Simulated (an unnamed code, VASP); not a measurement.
# Cross-check of Ga14N13 (Ga_N) between VASP and the unnamed code

Wanted: the spread between two codes on one cell, functional and k mesh. The structure shown is the start of the unnamed-code relaxation below; VASP solves that cell, so the two are compared at the walk's first step.

Program: the unnamed code. Level of theory: plane waves, with VASP 6.6.1 beside it; r2SCAN. Results are calculated unless marked as measured.

**1. Starting point**

The cell holds 54 atoms: 28 Ga and 26 N. Its edges and angles: a = 9.542 Å, b = 9.542 Å, c = 9.542 Å, α = 60.0°, β = 60.0°, γ = 60.0°. It derives from GaN (GaN (F-43m)). Nearest the centre at fractional (0.417, 0.417, 0.417): Ga15 at 0.05 Å, Ga18 at 1.90 Å, Ga24 at 1.97 Å, Ga16 at 1.97 Å, Ga14 at 1.98 Å, N34 at 3.14 Å, N36 at 3.16 Å, N41 at 3.17 Å.

Structure file:

```xyz
54
Lattice="0.0000 6.7473 6.7473 6.7473 0.0000 6.7473 6.7473 6.7473 0.0000" Properties=species:S:1:pos:R:3 pbc="T T T"
Ga    6.7413    6.7583   13.4466
Ga    9.0063    2.2980    6.7403
Ga   11.2043    4.4780    6.7283
Ga    9.0343   13.4766    9.0243
Ga    4.4550    2.2750    2.2480
Ga    6.7570    4.5330    2.2840
Ga    4.5450    6.7593   11.2603
Ga    6.7140    8.9623   11.2323
Ga    9.0400   11.2643   11.2603
Ga    6.7533    9.0183    2.2930
Ga    2.2890    4.4820    2.2240
Ga   11.2013    6.7580    8.9753
Ga    8.9493    9.0123    4.5040
Ga    4.4720    4.5100    4.4570
Ga    5.6340    5.5990    5.6650
Ga    6.7710    6.7870    4.5180
Ga   11.2483    9.0123    6.7950
Ga    6.7320    4.5180    6.7040
Ga    8.9980    6.7830    6.7120
Ga    6.7393   11.2673    4.5420
Ga    2.2480    6.7580    4.5470
Ga   11.2243    9.0360   11.2233
Ga    2.2890    4.5210    6.7280
Ga    4.4500    6.7430    6.7340
Ga    6.7290    9.0080    6.7020
Ga   11.1973   11.2423    8.9850
Ga    6.7160    6.7850    9.0070
Ga    8.9620    9.0110    8.9630
N     1.1720    1.1130    1.1360
N     3.3420    3.4120    1.1290
N     5.6250    5.6140    1.1740
N     3.4110    1.1510    3.3540
N     5.6480    3.3560    3.3340
N     7.8440    5.5990    3.4070
N     5.5800    1.1360    5.6460
N     7.8540    3.3810    5.6690
N    10.1060    5.6380    5.5770
N     1.0990    3.4160    3.3790
N     3.3490    5.6530    3.4050
N     5.5730    7.8790    3.3740
N     3.3510    3.4120    5.6450
N     7.8850    7.8600    5.6700
N     5.6640    3.3520    7.8890
N     7.8900    5.6360    7.9160
N    10.0990    7.9110    7.8930
N     1.1490    5.6410    5.5830
N     3.3840    7.9200    5.6180
N     5.6560   10.1020    5.5910
N     3.3340    5.6370    7.8440
N     5.6700    7.8700    7.8890
N     7.8970   10.1640    7.8770
N     5.6280    5.5790   10.1450
N     7.9000    7.9050   10.0960
N    10.1010   10.1080   10.0770
```

**2. The unnamed code: relaxation, r2SCAN**

The unnamed code runs on its PAW soft_1 files.

The two programs are compared at the cell with which this relaxation starts, whose forces are those of its first step.

input.yaml

```yaml
crystal:
  lattice:
    - [0.0, 2.24909695, 2.24909695]
    - [2.24909695, 0.0, 2.24909695]
    - [2.24909695, 2.24909695, 0.0]
  atoms:
    - { symbol: Ga, position: [0.0, 0.0, 0.0] }
    - { symbol: "N", position: [0.25, 0.25, 0.25] }
  supercell: [3, 3, 3]
  defects: [{ substitution: { at: 27, symbol: Ga } }]
basis:
  ecutwfc: 500
  xc_grid: 2
hamiltonian:
  xc: r2scan
  pseudopotentials: { kind: paw, paw: { folder: soft_1 } }
kpoints:
  mp_grid: { grid: [2, 2, 2], shift: [0.5, 0.5, 0.5] }
scf:
  occupations: { method: fermi_dirac, width: 0.01 }
  max_iter: 60
output:
  forces: true
  charged_corrections:
    epsilon: 6.0
    static_epsilon: 10.56
    defect_position: [0.416667, 0.416667, 0.416667]
relax:
  f_tol: 0.02
  max_steps: 60
  random_displacement: { amplitude: 0.05, seed: 7265 }
checkpoint:
  write: "../q0.relax_smeared.run"
  compress: false
  write_wavefunctions: true
  write_every: 100000
```

The run is started by

```console
$ dft run input.yaml --threads 32 --pin off --max-ram 84787MiB --backend cuda --events-out ev --progress --plain --runs-dir out --max-vram 78GiB
```

Numbers of over 12 decimals in the logs are rounded to 6 here.

The program printed:

```text
Engine: dft, aarch64-unknown-linux-gnu
Pseudopotentials: kind: paw
Pseudopotential: Ga, paw, valence charge 13, recommended cutoff 500 eV (meta_gga), soft_1/Ga.paw
Pseudopotential: N, paw, valence charge 5, recommended cutoff 500 eV (meta_gga), soft_1/N.paw
Functional definition: r2SCAN
  parameter k0 = 0.174
  parameter k1 = 0.065
  parameter a1 = 4.9479
  exchange = r2scan_x(k0 = k0, k1 = k1, a1 = a1)
  correlation = r2scan_c
[...]
Crystal: 54 atoms, lattice volume = 614.353 Å³
Basis set: ecut = 500 eV, 15593 PW (Γ), exchange–correlation on 144×144×144 points (8 copies of the dense FFT grid, shifted against one another)
Bands: 301, of which v1, the nominal top of the filled ones, is band 247 counted from 1 (246 counted from 0)
Symmetry: 1 space group operations
k-points: 4 of 8 (time reversal used)
Non-local potential: Ga, projectors of the file, l = 0: 2, l = 1: 2, l = 2: 3, l = 3: 1
Non-local potential: N, projectors of the file, l = 0: 2, l = 1: 2, l = 2: 1
PAW form: soft (Blöchl's): semilocal exchange-correlation on the pseudo side does not see the compensation charge
PAW frozen core: Ga, regenerated for the run's functional (the file was generated under x = pbe(κ = 0.804, μ = 0.219515), c = pbe(β = 0.066725))
PAW frozen core: N, regenerated for the run's functional (the file was generated under x = pbe(κ = 0.804, μ = 0.219515), c = pbe(β = 0.066725))
PAW one-centre angular grid: Ga, 590 points (default); XC on 160 Gauss nodes
PAW one-centre angular grid: N, 302 points (default); XC on 160 Gauss nodes
Initial density: superposition of atomic densities (chi_scale 0.1, normalization cell, long waves kept (reshape's long-wave potential 0.41 eV rms))
Initial wavefunctions: pseudopotential atomic-orbital guess
[...]
Functional: x = r2scan, c = r2scan; τ floored in thin density (d = 2e-4 eV/Å³)
SCF iter   1: F=—  HF=-116168.616408 eV  |Δ(HF+E_count)|=         —  Δρ=1.09e-1  dr2=7.12e1  dr2_τ=6.67e0  Hψ=3822
preconditioner: auto → Resta (q_TF=auto, 2.631 Å⁻¹)  ε∞=4.5  [insulator: Δε(μ)=0.030 eV  Ē_g=17.886 eV  σ=0.010 eV  W_gap=0.64  n_scr=168 (ndim 8)  ℏωp=33.3 eV  f_vac=0.000  D(μ)=15.84/eV (n_scr^D=112)  ε∞_Penn≈4.5]
SCF iter   2: F=—  HF=-116154.482064 eV  |Δ(HF+E_count)|=    1.41e1  Δρ=5.09e-2  dr2=1.24e1  dr2_τ=7.19e-1  Hψ=2416
preconditioner: auto → Kerker (q_TF=auto, 2.631 Å⁻¹)  [metal: Δε(μ)=0.006 eV  Ē_g=17.756 eV  σ=0.010 eV  W_gap=0.15  n_scr=168 (ndim 8)  ℏωp=33.3 eV  f_vac=0.000  D(μ)=35.83/eV (n_scr^D=338)]
SCF iter   3: F=—  HF=-116154.811435 eV  |Δ(HF+E_count)|=   3.29e-1  Δρ=1.87e-2  dr2=2.27e0  dr2_τ=1.43e-1  Hψ=2404
[...]
SCF iter  14: F=-116154.642581 eV  HF=-116154.642587 eV  |Δ(HF+E_count)|=   4.97e-6  Δρ=2.34e-5  dr2=7.68e-6  dr2_τ=2.34e-7  Hψ=3972
SCF 1 converged in 14 iterations: F = -116154.642581 eV  dr2 = 7.68e-6
  greatest PAW one-centre occupation: 0.995 electrons in one spin orbital (limit 2), on the Ga atom at site 32 (counted from 0), in its partial waves of l = 2
relax step   1: F+E_penalty+E_count = -116154.64258143 eV  Δ(F+E_penalty+E_count) = +0.000e0 eV  max|allowed force component| = 7.337e0 eV/Å  Δτ_max = 0.0000 Å  (14 SCF iters, dr2 threshold 1.00e-5 eV, accepted)
[... from here on, the SCF cycles and remarks between the steps are left out ...]
relax step   2: F+E_penalty+E_count = -116158.91701697 eV  Δ(F+E_penalty+E_count) = -4.274e0 eV  max|allowed force component| = 2.245e0 eV/Å  Δτ_max = 0.1964 Å  (10 SCF iters, dr2 threshold 1.00e-4 eV, accepted)
relax step   3: F+E_penalty+E_count = -116159.78089145 eV  Δ(F+E_penalty+E_count) = -8.639e-1 eV  max|allowed force component| = 4.780e-1 eV/Å  Δτ_max = 0.1327 Å  (7 SCF iters, dr2 threshold 1.00e-4 eV, accepted)
relax step   4: F+E_penalty+E_count = -116159.69442712 eV  Δ(F+E_penalty+E_count) = +8.646e-2 eV  max|allowed force component| = 6.781e-1 eV/Å  Δτ_max = 0.1214 Å  (7 SCF iters, dr2 threshold 1.43e-5 eV, rejected (line search))
relax step   5: F+E_penalty+E_count = -116159.83047263 eV  Δ(F+E_penalty+E_count) = -4.958e-2 eV  max|allowed force component| = 7.498e-2 eV/Å  Δτ_max = 0.0407 Å  (9 SCF iters, accepted)
relax step   6: F+E_penalty+E_count = -116159.83317199 eV  Δ(F+E_penalty+E_count) = -2.699e-3 eV  max|allowed force component| = 5.006e-2 eV/Å  Δτ_max = 0.0147 Å  (7 SCF iters, accepted)
relax step   7: F+E_penalty+E_count = -116159.83365757 eV  Δ(F+E_penalty+E_count) = -4.856e-4 eV  max|allowed force component| = 2.458e-2 eV/Å  Δτ_max = 0.0032 Å  (6 SCF iters, accepted)
relax step   8: F+E_penalty+E_count = -116159.83377292 eV  Δ(F+E_penalty+E_count) = -1.153e-4 eV  max|allowed force component| = 4.894e-3 eV/Å  Δτ_max = 0.0030 Å  (6 SCF iters, accepted)
[...]
NSCF: frozen V_eff on 4 k-points
the band table was solved once a step of the walk had ended and its energy, with any forces and stress, was formed, with the checks that follow a solve (4599 applications of the Hamiltonian). They found nothing against the state; the energy, forces and stress were not computed again (output.eigenvalues in the input reference)
[...]
iter 1 solved again at ethr=4.78e-12 eV; its pass at ethr=3.10e-3 eV (dr2=2.36e-8 eV) is discarded
SCF iter   1: F=—  HF=-116159.833773 eV  |Δ(HF+E_count)|=         —  Δρ=1.97e-6  dr2=2.27e-8  dr2_τ=2.27e-9  Hψ=4344
SCF iter   2: F=-116159.833773 eV  HF=-116159.833773 eV  |Δ(HF+E_count)|=   2.43e-9  Δρ=9.69e-7  dr2=5.60e-9  dr2_τ=3.39e-10  Hψ=3202
SCF 9 converged in 2 iterations: F = -116159.833773 eV  dr2 = 5.60e-9
[...]
NSCF: frozen V_eff on 4 k-points
the band table was solved once a step of the walk had ended and its energy, with any forces and stress, was formed, with the checks that follow a solve (3932 applications of the Hamiltonian). They found nothing against the state; the energy, forces and stress were not computed again (output.eigenvalues in the input reference)
SCF converged after 2 iterations
Free energy (F): -116159.833773 eV
Harris-Foulkes:  -116159.833773 eV  (|F-HF|=3.58e-9)
Internal energy: -116159.833581 eV  (E = F + TS)
E sigma→0 (E₀):  -116159.833677 eV
Entropy (-TS):   -0.000191 eV (-0.004 meV/atom)
Fermi energy:    11.518851 eV
--- Per-component energies (eV) ---
  E_band       = -339.776602
  E_kinetic    = 6500.490224
  E_local      = -39010.976773  (includes V_loc(G=0)·N_el)
  E_nonlocal   = -1566.929906
  E_hartree    = 24938.483128
  E_xc         = -3139.089333
  E_vxc        = -3773.073372  (∫ρ·V_xc dr)
  E_paw        = -59674.929063  (= ΣΔE_a)
  E_vpaw       = -12572.108228  (= ΣTr[D̂ρ^β])
  E_aug_tail   = 0.000601  (compensation charges beyond the density's cutoff)
  E_vtau       = 205.854428  (kinetic-family band-sum trace: ∫τ·v_τ [+ j·A + Jᵃ·Aᵃ] dr)
  E_ewald      = -44187.827945
  E_core_change = -19.054514  (= ΣΔE_core)
  E_smearing   = -0.000191  (= −TS)
  E_closure    = 0.000000  (closes the sum)
  Σ components = -116159.833773   (vs F -116159.833773, Δ=0.00e0)
--- Forces (eV/Å), atoms counted from 1 ---
  atom   1  Ga     0.00052621    -0.00033682     0.00032691
  atom   2  N     -0.00080416    -0.00013311    -0.00070361
  atom   3  Ga     0.00140933    -0.00072619    -0.00003813
  atom   4  N      0.00035148     0.00001554    -0.00008767
  atom   5  Ga     0.00073649     0.00017155    -0.00082661
  atom   6  N     -0.00033237    -0.00001206    -0.00014986
  [... 48 more lines of this table ...]
  max |Σ_I F_I| component: 5.47e-3 eV/Å
--- Band table (eV) ---
  k-point 0: bands = ["-7.1444", "-6.6740", "-6.5227", "-6.4958", "-6.4188", "-6.4015", "-6.3991", "-6.3419", "-6.3239", "-6.3084", "-6.2722", "-6.2263", "-6.1804", "-6.1767", "-6.1356", "-6.1068", "-
  k-point 1: bands = ["-6.9633", "-6.8105", "-6.6394", "-6.5729", "-6.5253", "-6.3808", "-6.3053", "-6.3013", "-6.2624", "-6.2580", "-6.2364", "-6.2225", "-6.1938", "-6.1740", "-6.1482", "-6.1387", "-
  k-point 2: bands = ["-6.9676", "-6.8038", "-6.6358", "-6.5886", "-6.5086", "-6.3803", "-6.3308", "-6.2898", "-6.2670", "-6.2467", "-6.2347", "-6.2258", "-6.1941", "-6.1718", "-6.1570", "-6.1383", "-
  k-point 3: bands = ["-6.9677", "-6.8037", "-6.6358", "-6.5886", "-6.5086", "-6.3803", "-6.3308", "-6.2897", "-6.2669", "-6.2467", "-6.2347", "-6.2259", "-6.1942", "-6.1717", "-6.1570", "-6.1384", "-
--- Relaxed structure (8 steps of the walk, 7 accepted, 0 SCFs on fresh bases) ---
  F+E_penalty+E_count = -116159.83377292 eV   max|allowed force component| = 4.894e-3 eV/Å
  atoms:
    - { symbol: Ga, position: [0.00075204, -0.00142346, -0.000214362] }
    - { symbol: N, position: [0.084445, 0.082278, 0.082755] }
    - { symbol: Ga, position: [0.00159521, -0.000596919, 0.332160] }
    - { symbol: N, position: [0.084111, 0.081947, 0.415995] }
    - { symbol: Ga, position: [0.001449, -0.00072236, 0.666600] }
    - { symbol: N, position: [0.084753, 0.082587, 0.749855] }
  [... 48 more lines of this table ...]
```

The job ended after 10 s (1 × NVIDIA GB200 (shared by up to 2 runs) with 32 threads of Arm Neoverse V2, shared host; peak memory 2.3 GiB).

(Part 1 of 2 ends here.)

[Lines on the potential files, build, host, timing and source positions are cut from VASP's logs without a mark.]

[Logs are printed without paths, hosts, clocks, repeated set-up lines and the standing remarks that a program may print on its own settings, such as how far it seeks lower states.]

[Hosts, paths, dates, database ids (printed as entryN), source tags and the programs' standing remarks are cut or masked in the printed files.]

[VASP runs that did not converge can be left out without a line of their own.]
